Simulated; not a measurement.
# How far is this Cd₃TeSe₂ from the hull?

Theory: DFT PBE, scalar-relativistic, plane waves, PAW. Settings: cutoff 420 eV, Γ-centred meshes spaced at most about 0.3 Å⁻¹, and about 0.25 Å⁻¹ or finer for metals (2π included), Gaussian smearing. No spin polarisation.

Energies over the elements count from the elements' standard structures at the same level, with no fitted energy shifts.

These are static total energies at zero pressure. The k mesh leaves some 4 meV/atom of noise in the energy of each metallic cell. Spin–orbit coupling, which can matter for Te, is left out. The reference forms of Se and Te are held partly by dispersion forces, which this level lacks.

The competitors are the elements and 9 reference phases of this chemical system (from databases or known types, among them Cd2TeSe, Cd4Te3Se, Cd4TeSe3, CdSe, CdSe2, CdTe, Te3Se, TeSe), relaxed at the same level; other known phases may be missing.

The candidate was reached from: Te and Se ordered on wurtzite sites.

```cif
data_structure
_symmetry_space_group_name_H-M 'P3m1'
_symmetry_Int_Tables_number 156
_cell_length_a 4.4821
_cell_length_b 4.4821
_cell_length_c 21.9639
_cell_angle_alpha 90.000
_cell_angle_beta 90.000
_cell_angle_gamma 120.000
_cell_volume 382.13
loop_
_atom_site_label
_atom_site_type_symbol
_atom_site_symmetry_multiplicity
_atom_site_Wyckoff_symbol
_atom_site_fract_x
_atom_site_fract_y
_atom_site_fract_z
_atom_site_occupancy
Cd1 Cd 1 a 0.00000 0.00000 0.99978 1
Cd2 Cd 1 a 0.00000 0.00000 0.31979 1
Cd3 Cd 1 a 0.00000 0.00000 0.68034 1
Cd4 Cd 1 c 0.66667 0.33333 0.15965 1
Cd5 Cd 1 c 0.66667 0.33333 0.50047 1
Cd6 Cd 1 c 0.66667 0.33333 0.83990 1
Te1 Te 1 a 0.00000 0.00000 0.45040 1
Te2 Te 1 c 0.66667 0.33333 0.63030 1
Se1 Se 1 a 0.00000 0.00000 0.12232 1
Se2 Se 1 a 0.00000 0.00000 0.80240 1
Se3 Se 1 c 0.66667 0.33333 0.28223 1
Se4 Se 1 c 0.66667 0.33333 0.96241 1
```

Question: Into what would it decompose?

Answer: Its formation energy is -0.560 eV/atom. The lowest competing mixture at this composition is this:

```json
{"phase": "CdSe", "space group": "F-43m (No. 216)", "source": "Materials Project", "share of atoms": "0.6667", "ΔE_f (eV/atom)": "-0.633"}
{"phase": "CdTe", "space group": "F-43m (No. 216)", "source": "COD", "share of atoms": "0.3333", "ΔE_f (eV/atom)": "-0.464"}
```

The mixture lies at -0.577 eV/atom, and the candidate lies 17 meV/atom above it (16 meV/atom from unrounded values). The candidate matches no cell in the subsets of the Crystallography Open Database and the Materials Project at hand. Such a margin is small enough for a metastable phase. Whether it is a true minimum wasn't tested by phonons.
